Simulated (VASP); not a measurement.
# Ir (Cmce) in VASP: notebook

The runs below take Ir through single point, with PBEsol.

Everything below comes from runs of VASP 6.6.1. Logs are shortened: lines on timing, memory, paths and dates and some standing lists are left out, and cuts for length are marked.

## (1) Starting point

Symmetry: Cmce, No. 64, orthorhombic system. Conventional cell: a = 5.127 Å, b = 3.389 Å, c = 6.912 Å, α = 90.00°, β = 90.00°, γ = 90.00°. Around Ir (site symmetry m) lie 1 Ir at 1.91 Å.

The cell was built by a generator and needn't be a form met in nature.

## (2) Single point, PBEsol

INCAR

```
SYSTEM = Ir
ALGO = Normal
EDIFF = 1E-6
ENCUT = 520
GGA = PS
ISIF = 2
ISMEAR = 0
LASPH = .True.
LCHARG = .True.
LELF = .True.
LREAL = .False.
LVHAR = .True.
LWAVE = .False.
NBANDS = 26
NELM = 100
PREC = Accurate
SIGMA = 0.1
```

KPOINTS

```
k-points
0
Gamma
  6 6 4
  0 0 0
```

POSCAR

```
Ir
1.0
    2.5637447771     -1.6944391738      0.0000000000
    2.5637447771      1.6944391738      0.0000000000
    0.0000000000      0.0000000000      6.9120396747
Ir
4
Direct
    0.8500000000      0.1500000000      0.1170000000
    0.6500000000      0.3500000000      0.6170000000
    0.1500000000      0.8500000000      0.8830000000
    0.3500000000      0.6500000000      0.3830000000
```

Potentials or basis: VASP PAW PBE potentials, release 64 (Ir).

On the command line:

```console
> cat potpaw_PBE.64/Ir/POTCAR > POTCAR
> mpirun -np 1 vasp_std > vasp.out
```

OUTCAR:

```text
SYSTEM = Ir
   EDIFF = 1E-6
   ENCUT = 520
   GGA = PS
   ISIF = 2
   ISMEAR = 0
   LASPH = .True.
   LREAL = .False.
   NELM = 100
   PREC = Accurate

 ion  position               nearest neighbor table
   1  0.850  0.150  0.117-   3 1.91   4 2.50   4 2.50   3 2.87   3 3.11   3 3.11   4 3.15   4 3.15

   2  0.650  0.350  0.617-   4 1.91   3 2.50   3 2.50   4 2.87   4 3.11   4 3.11   3 3.15   3 3.15

   3  0.150  0.850  0.883-   1 1.91   2 2.50   2 2.50   1 2.87   1 3.11   1 3.11   2 3.15   2 3.15

   4  0.350  0.650  0.383-   2 1.91   1 2.50   1 2.50   2 2.87   2 3.11   2 3.11   1 3.15   1 3.15

  LATTYP: Found a base centered orthorhombic cell.
 ALAT       =     3.3888783476
 B/A-ratio  =     1.5130344109
 C/A-ratio  =     2.0396246090

  Lattice vectors:

 A1 = (  -2.5637447771,  -1.6944391738,   0.0000000000)
 A2 = (   2.5637447771,  -1.6944391738,   0.0000000000)
 A3 = (   0.0000000000,   0.0000000000,   6.9120396747)

Analysis of symmetry for initial positions (statically):
=====================================================================
 Subroutine PRICEL returns:
 Original cell was already a primitive cell.

 Routine SETGRP: Setting up the symmetry group for a
 base centered orthorhombic supercell.

 Subroutine GETGRP returns: Found  8 space group operations
 (whereof  4 operations were pure point group operations)
 out of a pool of  8 trial point group operations.

The static configuration has the point symmetry C_2h.
 The point group associated with its full space group is D_2h.

Analysis of symmetry for dynamics (positions and initial velocities):
=====================================================================
 Subroutine PRICEL returns:
 Original cell was already a primitive cell.

 Routine SETGRP: Setting up the symmetry group for a
 base centered orthorhombic supercell.

 Subroutine GETGRP returns: Found  8 space group operations
 (whereof  4 operations were pure point group operations)
 out of a pool of  8 trial point group operations.

The dynamic configuration has the point symmetry C_2h.
 The point group associated with its full space group is D_2h.

 Subroutine INISYM returns: Found  8 space group operations
 (whereof  4 operations are pure point group operations),
 and found     1 'primitive' translations

----------------------------------------------------------------------------------------

                                     Primitive cell

  volume of cell :      60.0533

  direct lattice vectors                    reciprocal lattice vectors
     2.563744777 -1.694439174  0.000000000     0.195027213 -0.295082885  0.000000000
     2.563744777  1.694439174  0.000000000     0.195027213  0.295082885  0.000000000
     0.000000000  0.000000000  6.912039675     0.000000000  0.000000000  0.144675095

  length of vectors
     3.073094759  3.073094759  6.912039675     0.353708246  0.353708246  0.144675095

  position of ions in fractional coordinates (direct lattice)
     0.850000000  0.150000000  0.117000000
     0.650000000  0.350000000  0.617000000
     0.150000000  0.850000000  0.883000000
     0.350000000  0.650000000  0.383000000

  ion indices of the primitive-cell ions
   primitive index   ion index
                 1           1
                 2           2
                 3           3
                 4           4

----------------------------------------------------------------------------------------

 KPOINTS: k-points

Automatic generation of k-mesh.
 Grid dimensions read from file:
 generate k-points for:    6    6    4

 Generating k-lattice:

  Cartesian coordinates                     Fractional coordinates (reciprocal lattice)
     0.032504536 -0.049180481  0.000000000     0.166666667  0.000000000  0.000000000
     0.032504536  0.049180481  0.000000000     0.000000000  0.166666667  0.000000000
     0.000000000  0.000000000  0.036168774     0.000000000  0.000000000  0.250000000

  Length of vectors
     0.058951374  0.058951374  0.036168774

  Shift w.r.t. Gamma in fractional coordinates (k-lattice)
     0.000000000  0.000000000  0.000000000

 Subroutine IBZKPT returns following result:
 ===========================================

 Found     39 irreducible k-points:

 Following reciprocal coordinates:
            Coordinates               Weight
  0.000000  0.000000  0.000000      1.000000
  0.166667 -0.000000  0.000000      4.000000
  0.333333  0.000000  0.000000      4.000000
  0.500000 -0.000000  0.000000      2.000000
  0.166667  0.166667  0.000000      2.000000
  0.333333  0.166667  0.000000      4.000000
[... 16 lines left out ...]
  0.333333  0.333333  0.250000      4.000000
  0.500000  0.333333  0.250000      8.000000
 [... further k-points ...]
   k-points           NKPTS =     39   k-points in BZ     NKDIM =     39   number of bands    NBANDS=     26
   number of dos      NEDOS =    301   number of ions     NIONS =      4
   total plane-waves  NPLWV =  31104
   dimension x,y,z NGX =    24 NGY =   24 NGZ =   54
   dimension x,y,z NGXF=    48 NGYF=   48 NGZF=  108
   ions per type =               4
   NGX,Y,Z   is equivalent  to a cutoff of  12.98, 12.98, 12.99 a.u.
   NGXF,Y,Z  is equivalent  to a cutoff of  25.97, 25.97, 25.98 a.u.
 SYSTEM =  Ir
   PREC   = accura    normal or accurate (medium, high low for compatibility)
   ISTART =      0    job   : 0-new  1-cont  2-samecut
   ICHARG =      2    charge: 1-file 2-atom 10-const
   ISPIN  =      1    spin polarized calculation?
   LNONCOLLINEAR =      F non collinear calculations
   LSORBIT =      F    spin-orbit coupling
   LASPH  =      T    aspherical Exc in radial PAW
   ENCUT  =  520.0 eV  38.22 Ry    6.18 a.u.   5.71  5.71 12.85*2*pi/ulx,y,z
   NELM   =    100;   NELMIN=  2; NELMDL= -5     # of ELM steps
   EDIFF  = 0.1E-05   stopping-criterion for ELM
   LREAL  =      F    real-space projection
   EDIFFG = 0.1E-04   stopping-criterion for IOM
   NSW    =      0    number of steps for IOM
   IBRION =     -1    ionic relax: 0-MD 1-quasi-New 2-CG
   NFREE  =      0    steps in history (QN), initial steepest desc. (CG)
   ISIF   =      2    stress and relaxation
   ISYM   =      2    0-nonsym 1-usesym 2-fastsym
   POTIM  = 0.5000    time-step for ionic-motion
   TEBEG  =    0.0;   TEEND  =   0.0 temperature during run
   PSTRESS=    0.0 pullay stress
   NELECT =      36.0000    total number of electrons
   NUPDOWN=      -1.0000    fix difference up-down
   EMIN   =  10.00;   EMAX   =-10.00  energy-range for DOS
   EFERMI =   0.00;   METHOD = LEGACY
   ISMEAR =     0;   SIGMA  =   0.10  broadening in eV -4-tet -1-fermi 0-gaus
   EFERMI_NEDOS =   21; number of points for ismear=-14 and -15
   IALGO  =     38    algorithm
   IMIX   =      4    mixing-type and parameters
     AMIX     =   0.40;   BMIX     =  1.00
     AMIX_MAG =   1.60;   BMIX_MAG =  1.00
  volume/ion in A,a.u.               =      15.01       101.31
  Fermi-wavevector in a.u.,A,eV,Ry     =   1.380374  2.608528 25.924969  1.905431
  Thomas-Fermi vector in A             =   2.505257
   LORBIT       =      0    0 simple, 1 ext, 2 COOP (PROOUT), +10 PAW based schemes
   GGA     = PS    functional components
   LHFCALC =     F    Hartree Fock is set to
   AEXX    =    0.0000 exact exchange contribution
   IVDW    =     0    specifies the selected vdW correction
   LEPSILON=     F    determine dielectric tensor
   LRPA    =     F    only Hartree local field effects (RPA)
 non-spin polarized calculation
 Gauss-broadening in eV      SIGMA  =   0.10
  energy-cutoff  :      520.00
  volume of cell :       60.05
 maximum number of plane-waves:      1650
   NGX = 11   NGY = 11   NGZ = 25

 number of electron      35.9999999 magnetization

 Free energy of the ion-electron system (eV)
  ---------------------------------------------------
  ext. energy  EPLUGINS =         0.00000000
  ---------------------------------------------------
  free energy    TOTEN  =       -27.10932644 eV

  energy without entropy =      -27.08896565  energy(sigma->0) =      -27.09914604

 E-fermi :   9.7145     XC(G=0): -13.5585

 val. band max:        9.7073179002   @ k =   0.3333   0.0000   0.0000
 cond. band min:       9.7146491549   @ k =   0.3333   0.0000   0.5000
 fundamental gap:      0.0073312547
 Fermi energy:         9.7145476591

 k-point     1 :       0.0000    0.0000    0.0000
  band No.  band energies     occupation
      1      -1.0112      2.00000
      2       0.5645      2.00000
      3       0.7315      2.00000
      4       2.2686      2.00000
      5       2.5909      2.00000
      6       2.8771      2.00000
[... 18 lines left out ...]
     25      20.0678      0.00000
     26      21.6599      0.00000

 k-point     2 :       0.1667   -0.0000    0.0000
  band No.  band energies     occupation
      1      -0.2972      2.00000
      2       0.9313      2.00000
      3       1.1291      2.00000
      4       2.3049      2.00000
      5       2.4306      2.00000
      6       2.8848      2.00000
[... 18 lines left out ...]
     25      18.7462      0.00000
     26      20.6931      0.00000

 k-point     3 :       0.3333    0.0000    0.0000
  band No.  band energies     occupation
      1       1.3096      2.00000
      2       1.4764      2.00000
      3       1.8123      2.00000
      4       1.9638      2.00000
      5       2.3490      2.00000
      6       2.4050      2.00000
[... 18 lines left out ...]
     25      17.6080      0.00000
     26      17.9838      0.00000

 k-point     4 :       0.5000   -0.0000    0.0000
  band No.  band energies     occupation
      1       1.3382      2.00000
      2       1.3382      2.00000
      3       2.0266      2.00000
      4       2.0266      2.00000
      5       3.1802      2.00000
      6       3.1802      2.00000
[... 18 lines left out ...]
     25      16.7006      0.00000
     26      16.7006      0.00000
[... 496 lines left out ...]
      1       0.8650      2.00000
      2       1.4869      2.00000
      3       1.9110      2.00000
      4       2.2437      2.00000
      5       2.3886      2.00000
      6       2.5547      2.00000
[... 18 lines left out ...]
     25      17.3127      0.00000
     26      19.1858      0.00000

 k-point    23 :       0.3333    0.3333    0.2500
  band No.  band energies     occupation
      1       0.8750      2.00000
      2       0.9786      2.00000
      3       1.1890      2.00000
      4       2.1772      2.00000
      5       2.4580      2.00000
      6       2.6647      2.00000
[... 18 lines left out ...]
     25      17.3700      0.00000
     26      18.2296      0.00000

 k-point    24 :       0.5000    0.3333    0.2500
  band No.  band energies     occupation
      1       0.9717      2.00000
      2       1.1998      2.00000
      3       1.6447      2.00000
      4       1.9745      2.00000
      5       2.3717      2.00000
      6       2.8695      2.00000
[... 18 lines left out ...]
     25      14.9790      0.00000
     26      16.2796      0.00000

 [... further k-points ...]

------------------------ aborting loop because EDIFF is reached ----------------------------------------

  FORCE on cell =-STRESS in cart. coord.  units (eV):
  Direction    XX          YY          ZZ          XY          YZ          ZX
  --------------------------------------------------------------------------------------
  -------------------------------------------------------------------------------------
  Total       -4.8422853     26.7998632     58.1353046      0.0000000     -0.0000000      0.0000000
  in kB     -129.1885335    715.0002114   1551.0062398      0.0000000     -0.0000000      0.0000000
  external PRESSURE =     712.2726392 kB  Pullay stress =       0.0000000 kB

 VOLUME and BASIS-vectors are now :
 -----------------------------------------------------------------------------
  energy-cutoff  :      520.00
  volume of cell :       60.05
      direct lattice vectors                 reciprocal lattice vectors
     2.563744777 -1.694439174  0.000000000     0.195027213 -0.295082885  0.000000000
     2.563744777  1.694439174  0.000000000     0.195027213  0.295082885  0.000000000
     0.000000000  0.000000000  6.912039675     0.000000000  0.000000000  0.144675095

 POSITION                                       TOTAL-FORCE (eV/Angst)
 -----------------------------------------------------------------------------------
      2.56374     -1.18611      0.80871         0.000000      9.677990     13.592784
      2.56374     -0.50833      4.26473         0.000000     -9.677990     13.592784
      2.56374      1.18611      6.10333         0.000000     -9.677990    -13.592784
      2.56374      0.50833      2.64731         0.000000      9.677990    -13.592784
 -----------------------------------------------------------------------------------
    total drift:                               -0.000000     -0.000000      0.000000

  FREE ENERGIE OF THE ION-ELECTRON SYSTEM (eV)
  ---------------------------------------------------
  free  energy   TOTEN  =       -27.1093264377 eV

  energy  without entropy=      -27.0889656521  energy(sigma->0) =      -27.09914604
```

It took 19 s on 1 thread of Intel Xeon 6975P-C (Granite Rapids), shared host; peak memory 0.2 GiB.

Results:

```
Free energy            : -27.1093 eV
Pressure               : 71.2 GPa
Largest force          : 16.686 eV/Å
Band gap on the k mesh : none (metal or under the smearing width)
```

Forces on the atoms (eV/Å):
```
Ir    0.000   9.678  13.593
Ir    0.000  -9.678  13.593
Ir    0.000  -9.678 -13.593
Ir    0.000   9.678 -13.593
```

Stress tensor (GPa, compression positive):
```
-12.92   0.00   0.00
  0.00  71.50   0.00
  0.00   0.00 155.10
```

Caveat: the k mesh is coarse (spacing up to 0.37 Å⁻¹), so the values aren't converged; the pressure on the cell as given is tens of GPa; the PAW data sets were made with another functional, which shifts forces and pressure a little.

## (3) Single point, PBEsol

This run uses another cell than the first one: it holds 12 atoms, not 4.

INCAR

```
SYSTEM = Ir
PREC = Accurate ; ENCUT = 520
EDIFF = 1E-6 ; ISMEAR = 0
SIGMA = 0.1 ; LREAL = .FALSE.
LASPH = .TRUE. ; NELM = 100
ALGO = Fast ; ISIF = 2
LWAVE = .FALSE. ; LCHARG = .FALSE.
GGA = PS ; NBANDS = 66
```

KPOINTS

```
Automatic mesh
0
G
  3 3 3
  0 0 0
```

POSCAR

```
Ir
1.0
    3.5012296822      2.0214358995      5.5079415717
   -3.5012296822      2.0214358995      5.5079415717
    0.0000000000     -4.0428717990      5.5079415717
Ir
12
Direct
    0.0121211772      0.6592711270      0.0121211772
    0.0121211772      0.0121211772      0.6592711270
    0.6592711270      0.0121211772      0.0121211772
    0.9878788228      0.3407288730      0.9878788228
    0.3407288730      0.9878788228      0.9878788228
    0.9878788228      0.9878788228      0.3407288730
    0.2407368698      0.5986003094      0.2407368698
    0.2407368698      0.2407368698      0.5986003094
    0.5986003094      0.2407368698      0.2407368698
    0.7592631302      0.4013996906      0.7592631302
    0.4013996906      0.7592631302      0.7592631302
    0.7592631302      0.7592631302      0.4013996906
```

Potentials or basis: VASP PAW PBE potentials, release 64 (Ir).

On the command line:

```console
> cat potpaw_PBE.64/Ir/POTCAR > POTCAR
> mpirun -np 1 vasp_std > vasp.out
```

Run time: 2.1 min. Hardware: 1 thread of Intel Xeon 6975P-C (Granite Rapids), shared host; peak memory 0.4 GiB.

Results (log left out):

| Quantity | Value |
| --- | --- |
| Free energy | -106.1980 eV |
| Pressure | 0.4 GPa |
| Largest force | 0.086 eV/Å |
| Band gap on the k mesh | none (metal or under the smearing width) |

Forces in eV/Å, atoms in the order of the input:
```
Ir   0.048 -0.028 -0.065
Ir   0.000  0.056 -0.065
Ir  -0.048 -0.028 -0.065
Ir  -0.048  0.028  0.065
Ir   0.048  0.028  0.065
Ir   0.000 -0.056  0.065
Ir   0.017 -0.010  0.004
Ir   0.000  0.020  0.004
Ir  -0.017 -0.010  0.004
Ir  -0.017  0.010 -0.004
Ir   0.017  0.010 -0.004
Ir   0.000 -0.020 -0.004
```

Stress tensor (GPa, compression positive):
```
0.60 0.00 0.00
0.00 0.60 0.00
0.00 0.00 0.14
```

Levels at points of the mesh, in eV from the Fermi level:
```csv
k point,band 50,band 51,band 52,band 53,band 54,band 55,band 56,band 57
"(0.00, 0.00, 0.00)",-0.67,-0.08,0.02,0.02,0.23,0.23,0.31,0.32
```

Caveat: the k mesh is coarse (spacing up to 0.37 Å⁻¹), so the values aren't converged; the PAW data sets were made with another functional, which shifts forces and pressure a little.
